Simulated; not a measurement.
SiC, 4H polytype: a relaxation of cell and atoms (PBEsol). It starts from a supercell of the PBEsol minimum, slightly strained and with each coordinate displaced at random by about 0.1 Å.

```yaml
crystal:
  lattice:
    - [6.1172621318, -0.0093851183, 0.0251632355]
    - [-1.5333794084, 2.7229585361, 0.0198699032]
    - [0.0411873271, 0.0988885596, 9.9831989876]
  atoms:
    - { symbol: Si, position: [-0.0113102912, -0.0082350196, 0.003016197] }
    - { symbol: Si, position: [0.1256081461, 0.6243650241, 0.2488803658] }
    - { symbol: Si, position: [-0.0155496463, -0.0054450179, 0.4957645751] }
    - { symbol: Si, position: [0.3316457337, 0.3302643087, 0.7632616408] }
    - { symbol: C, position: [-0.0090192216, -0.0587763075, 0.1773348853] }
    - { symbol: C, position: [0.1670806646, 0.5990011313, 0.4275515292] }
    - { symbol: C, position: [0.039664289, 0.0352062998, 0.6924607469] }
    - { symbol: C, position: [0.3611474313, 0.3713182072, 0.9372204681] }
    - { symbol: Si, position: [0.5279670284, -0.0408366628, 0.010927835] }
    - { symbol: Si, position: [0.6577903281, 0.642093197, 0.265576947] }
    - { symbol: Si, position: [0.4751992375, -0.0483769016, 0.491438807] }
    - { symbol: Si, position: [0.8331114831, 0.3973177045, 0.7555199907] }
    - { symbol: C, position: [0.4840720097, -0.0310440098, 0.1704603437] }
    - { symbol: C, position: [0.6695992513, 0.6334947625, 0.4402297368] }
    - { symbol: C, position: [0.5195066423, 0.0727687597, 0.6820498812] }
    - { symbol: C, position: [0.8264028885, 0.3240727899, 0.9315618763] }
kpoints:
  mp_grid: { grid: [6, 6, 2] }
hamiltonian:
  xc: pbesol
scf:
  occupations: { method: fermi_dirac, width: 0.05 }
relax:
  f_tol: 0.01
  cell: {}
  max_steps: 120
output:
  write_density: true
  write_potential: true
  elf: true
  volumetric_format: npy
```

The trajectory has 8 recorded frames, each with positions in Å and forces in eV/Å. The last, and any step after a large change of cell, is solved on a basis re-selected at its cell; pressure is positive in compression.

Step 1: energy 0.0 meV/atom from step 1, largest force component 10.413 eV/Å, pressure +7.71 GPa
```xyz
16
Lattice="6.1173 -0.0094 0.0252 -1.5334 2.7230 0.0199 0.0412 0.0989 9.9832" Properties=species:S:1:pos:R:3:forces:R:3 pbc="T T T"
Si   -0.0564   -0.0220    0.0297    2.1622    0.5602   -3.5984
Si   -0.1788    1.7236    2.5002    5.2045   -1.0156   -1.8375
Si   -0.0664    0.0343    4.9488    2.8922   -1.1862    3.2394
Si    1.5538    0.9717    7.6347    2.8827    2.9384   -2.3286
C     0.0423   -0.1424    1.7690   -3.6657    2.0178    3.0033
C     0.1212    1.6718    4.2844   -2.7841    1.5558    0.0961
C     0.2172    0.1640    6.9147   -4.8569   -1.2605   -2.1277
C     1.6785    1.1004    9.3729   -0.8870   -3.1845    2.3956
Si    3.2928   -0.1151    0.1216   -3.1288    1.0442   -6.6571
Si    3.0502    1.7685    2.6806   -1.0084   -0.8299   -6.0731
Si    3.0013   -0.0876    4.9171    2.2964    1.4941    3.1085
Si    4.5182    1.1488    7.5714    1.8672   -1.1926   -2.7791
C     3.0158   -0.0722    1.7133   -0.3578    0.2364   10.4128
C     3.1429    1.7622    4.4243   -2.0279   -0.3819    0.7498
C     3.0945    0.2607    6.8236   -0.4750   -2.2773   -0.1571
C     4.5968    0.9668    9.3272    1.8862    1.4816    2.5531
```

Step 2: energy -257.0 meV/atom from step 1, largest force component 4.789 eV/Å, pressure +3.15 GPa
```xyz
16
Lattice="6.1969 -0.0427 -0.0362 -1.5684 2.6802 0.0028 -0.0592 -0.0224 10.0043" Properties=species:S:1:pos:R:3:forces:R:3 pbc="T T T"
Si   -0.0158   -0.0071    0.0207    0.9207   -0.0861   -2.1378
Si   -0.0878    1.7790    2.4796    2.4178   -1.3792   -0.6544
Si   -0.0885   -0.0060    4.9888    2.0720   -1.0650    1.0079
Si    1.4918    0.7799    7.5703    1.6358    2.1827   -1.5384
C     0.0451   -0.0780    1.8142   -2.2405    1.3274    1.6712
C     0.0287    1.6829    4.3236   -1.9383    1.1565    0.2466
C     0.0684   -0.0490    6.9070   -2.9840   -0.2433   -1.0525
C     1.5087    0.9183    9.3558   -0.0909   -2.2557    1.8698
Si    3.1877   -0.0719    0.0526   -1.7135    1.0553   -3.8170
Si    3.0735    1.7274    2.5113   -0.0400   -0.2782   -2.5081
Si    3.0310   -0.0917    4.9666    1.3988    0.8161    0.7553
Si    4.5640    0.8381    7.5077    1.2011   -0.5973   -1.2083
C     3.0833   -0.0661    1.7615    0.0815    0.2837    4.7894
C     3.0962    1.7273    4.3091   -1.3742   -0.5474    1.4546
C     3.0559   -0.0064    6.8656   -0.1986   -1.3599   -0.4122
C     4.5715    0.7840    9.3247    0.8525    0.9904    1.5338
```

Question: Estimate where the relaxation ends.

Answer:
Step 3: energy -365.2 meV/atom from step 1, largest force component 0.047 eV/Å, pressure +0.11 GPa
```xyz
16
Lattice="6.1513 -0.0029 -0.0013 -1.5391 2.6674 0.0001 -0.0022 -0.0009 10.0747" Properties=species:S:1:pos:R:3:forces:R:3 pbc="T T T"
Si    0.0089   -0.0265   -0.0062    0.0023   -0.0027    0.0039
Si    0.0077    1.7492    2.5128    0.0020    0.0067   -0.0007
Si    0.0078   -0.0283    5.0317   -0.0013    0.0020   -0.0130
Si    1.5457    0.8618    7.5512   -0.0034   -0.0020   -0.0093
C     0.0089   -0.0279    1.8827    0.0024    0.0007   -0.0049
C     0.0063    1.7489    4.4069   -0.0036   -0.0040    0.0157
C     0.0077   -0.0270    6.9200   -0.0011   -0.0016    0.0071
C     1.5450    0.8613    9.4453   -0.0011    0.0099    0.0059
Si    3.0845   -0.0276   -0.0051    0.0086   -0.0099   -0.0436
Si    3.0834    1.7479    2.5132   -0.0043   -0.0023   -0.0149
Si    3.0831   -0.0300    5.0313    0.0003    0.0029   -0.0117
Si    4.6210    0.8603    7.5500    0.0006   -0.0023   -0.0077
C     3.0852   -0.0292    1.8807   -0.0093    0.0009    0.0473
C     3.0815    1.7471    4.4071    0.0061    0.0036    0.0094
C     3.0831   -0.0285    6.9193    0.0009   -0.0041    0.0097
C     4.6203    0.8599    9.4440    0.0007    0.0022    0.0067
```

Step 4: energy -365.2 meV/atom from step 1, largest force component 0.002 eV/Å, pressure +0.05 GPa
```xyz
16
Lattice="6.1546 -0.0012 0.0006 -1.5392 2.6665 0.0002 0.0009 0.0013 10.0736" Properties=species:S:1:pos:R:3:forces:R:3 pbc="T T T"
Si    0.0092   -0.0270   -0.0060   -0.0009   -0.0002    0.0009
Si    0.0087    1.7503    2.5134   -0.0011   -0.0003   -0.0003
Si    0.0093   -0.0267    5.0309    0.0012    0.0007    0.0010
Si    1.5485    0.8626    7.5502    0.0013    0.0002   -0.0004
C     0.0093   -0.0269    1.8826    0.0010    0.0004   -0.0008
C     0.0087    1.7504    4.4078   -0.0018   -0.0008    0.0002
C     0.0098   -0.0261    6.9195   -0.0013   -0.0007   -0.0010
C     1.5489    0.8631    9.4447    0.0017    0.0006    0.0003
Si    3.0865   -0.0275   -0.0056   -0.0009   -0.0002    0.0007
Si    3.0860    1.7498    2.5137   -0.0012   -0.0003   -0.0005
Si    3.0866   -0.0274    5.0311    0.0013    0.0007    0.0011
Si    4.6257    0.8620    7.5505    0.0011    0.0003   -0.0003
C     3.0866   -0.0275    1.8829    0.0010    0.0004   -0.0007
C     3.0860    1.7498    4.4081   -0.0020   -0.0008    0.0002
C     3.0870   -0.0267    6.9197   -0.0012   -0.0005   -0.0009
C     4.6262    0.8625    9.4449    0.0018    0.0005    0.0004
```

Step 5: energy -365.2 meV/atom from step 1, largest force component 0.000 eV/Å, pressure 0.00 GPa
```xyz
16
Lattice="6.1551 -0.0012 0.0003 -1.5393 2.6667 0.0002 0.0005 0.0010 10.0745" Properties=species:S:1:pos:R:3:forces:R:3 pbc="T T T"
Si    0.0094   -0.0269   -0.0059    0.0000    0.0000    0.0000
Si    0.0086    1.7504    2.5136    0.0000    0.0000   -0.0001
Si    0.0090   -0.0269    5.0314   -0.0001    0.0000   -0.0001
Si    1.5483    0.8624    7.5508    0.0000    0.0000   -0.0001
C     0.0092   -0.0269    1.8828    0.0000    0.0000    0.0001
C     0.0083    1.7504    4.4082    0.0001    0.0000    0.0000
C     0.0094   -0.0264    6.9200    0.0000    0.0000    0.0001
C     1.5488    0.8629    9.4454   -0.0001    0.0000    0.0000
Si    3.0869   -0.0275   -0.0058    0.0000    0.0000   -0.0001
Si    3.0861    1.7498    2.5137    0.0000    0.0000   -0.0001
Si    3.0866   -0.0275    5.0315    0.0000    0.0000   -0.0001
Si    4.6259    0.8618    7.5510    0.0000    0.0000   -0.0001
C     3.0868   -0.0275    1.8829    0.0000    0.0000    0.0003
C     3.0859    1.7498    4.4083    0.0002    0.0001    0.0000
C     3.0870   -0.0270    6.9202    0.0000    0.0000    0.0002
C     4.6263    0.8623    9.4456    0.0000    0.0000    0.0000
```

Step 6: energy -365.2 meV/atom from step 1, largest force component 0.000 eV/Å, pressure +0.01 GPa
```xyz
16
Lattice="6.1551 -0.0012 0.0003 -1.5393 2.6667 0.0002 0.0005 0.0010 10.0745" Properties=species:S:1:pos:R:3:forces:R:3 pbc="T T T"
Si    0.0094   -0.0269   -0.0059   -0.0001   -0.0002   -0.0002
Si    0.0086    1.7504    2.5136   -0.0001   -0.0002   -0.0003
Si    0.0090   -0.0269    5.0314   -0.0001    0.0001   -0.0002
Si    1.5483    0.8624    7.5508    0.0000    0.0001   -0.0003
C     0.0092   -0.0269    1.8828    0.0001    0.0002    0.0003
C     0.0083    1.7504    4.4082    0.0001    0.0000    0.0003
C     0.0094   -0.0264    6.9200    0.0000   -0.0001    0.0003
C     1.5488    0.8629    9.4454    0.0001    0.0001    0.0001
Si    3.0869   -0.0275   -0.0058   -0.0001   -0.0002   -0.0003
Si    3.0861    1.7498    2.5137   -0.0001   -0.0002   -0.0003
Si    3.0866   -0.0275    5.0315    0.0000    0.0001   -0.0003
Si    4.6259    0.8618    7.5510    0.0000    0.0001   -0.0003
C     3.0868   -0.0275    1.8829    0.0001    0.0002    0.0005
C     3.0859    1.7498    4.4083    0.0001    0.0000    0.0003
C     3.0870   -0.0270    6.9202    0.0000   -0.0001    0.0003
C     4.6263    0.8623    9.4456    0.0001    0.0001    0.0001
```

Step 7: energy -365.2 meV/atom from step 1, largest force component 0.001 eV/Å, pressure 0.00 GPa
```xyz
16
Lattice="6.1557 -0.0011 0.0000 -1.5394 2.6663 0.0000 0.0000 0.0000 10.0755" Properties=species:S:1:pos:R:3:forces:R:3 pbc="T T T"
Si    0.0094   -0.0270   -0.0059   -0.0002   -0.0005   -0.0003
Si    0.0085    1.7501    2.5136   -0.0002   -0.0007   -0.0001
Si    0.0088   -0.0273    5.0319   -0.0001    0.0002   -0.0002
Si    1.5481    0.8614    7.5514    0.0000    0.0004   -0.0002
C     0.0091   -0.0271    1.8829    0.0000    0.0004    0.0003
C     0.0081    1.7499    4.4084    0.0001   -0.0003    0.0001
C     0.0091   -0.0271    6.9207    0.0001   -0.0003    0.0002
C     1.5485    0.8616    9.4461    0.0001    0.0005    0.0001
Si    3.0872   -0.0275   -0.0059    0.0001   -0.0004   -0.0003
Si    3.0863    1.7496    2.5136    0.0000   -0.0006   -0.0001
Si    3.0866   -0.0278    5.0319    0.0000    0.0002   -0.0002
Si    4.6260    0.8609    7.5514   -0.0001    0.0005   -0.0002
C     3.0870   -0.0276    1.8829    0.0000    0.0004    0.0003
C     3.0860    1.7494    4.4084    0.0000   -0.0003    0.0001
C     3.0869   -0.0277    6.9207    0.0000   -0.0001    0.0002
C     4.6263    0.8611    9.4461    0.0001    0.0005    0.0001
```

Step 8: energy -365.2 meV/atom from step 1, largest force component 0.001 eV/Å, pressure 0.00 GPa
```xyz
16
Lattice="6.1557 -0.0011 0.0000 -1.5394 2.6663 0.0000 0.0000 0.0000 10.0755" Properties=species:S:1:pos:R:3:forces:R:3 pbc="T T T"
Si    0.0094   -0.0270   -0.0059   -0.0002   -0.0005   -0.0003
Si    0.0085    1.7501    2.5136   -0.0002   -0.0007   -0.0001
Si    0.0088   -0.0273    5.0319   -0.0001    0.0002   -0.0002
Si    1.5481    0.8614    7.5514    0.0000    0.0004   -0.0002
C     0.0091   -0.0271    1.8829    0.0000    0.0004    0.0003
C     0.0081    1.7499    4.4084    0.0001   -0.0003    0.0001
C     0.0091   -0.0271    6.9207    0.0001   -0.0003    0.0002
C     1.5485    0.8616    9.4461    0.0001    0.0005    0.0001
Si    3.0872   -0.0275   -0.0059    0.0001   -0.0004   -0.0003
Si    3.0863    1.7496    2.5136    0.0000   -0.0006   -0.0001
Si    3.0866   -0.0278    5.0319    0.0000    0.0002   -0.0002
Si    4.6260    0.8609    7.5514   -0.0001    0.0005   -0.0002
C     3.0870   -0.0276    1.8829    0.0000    0.0004    0.0003
C     3.0860    1.7494    4.4084    0.0001   -0.0003    0.0001
C     3.0869   -0.0277    6.9207    0.0000   -0.0001    0.0002
C     4.6263    0.8611    9.4461    0.0001    0.0005    0.0001
```

In 6 steps the volume changed by -0.5 %; between the first SCF and the last, each on a basis chosen for its cell, the energy fell by 365 meV an atom. At the end: it is hexagonal, P6_3mc (No. 186); conventional cell a = 3.078 Å, c = 10.075 Å, 10.33 Å³ an atom. Si is surrounded by 4 C at 1.88–1.89 Å; Si is surrounded by 4 C at 1.89 Å; C is surrounded by 4 Si at 1.89 Å; C is surrounded by 4 Si at 1.88–1.89 Å.

Question: What wall time did it need on 1 × NVIDIA H100 80GB HBM3 with 2 threads of AMD EPYC 7R13 Processor (Zen 3), with other jobs on the host, load about 0.8 per core, and how much host memory at the peak?

Answer: About 33 s, with a peak of 1.2 GiB.

No spin polarisation and no zero-point or thermal motion.
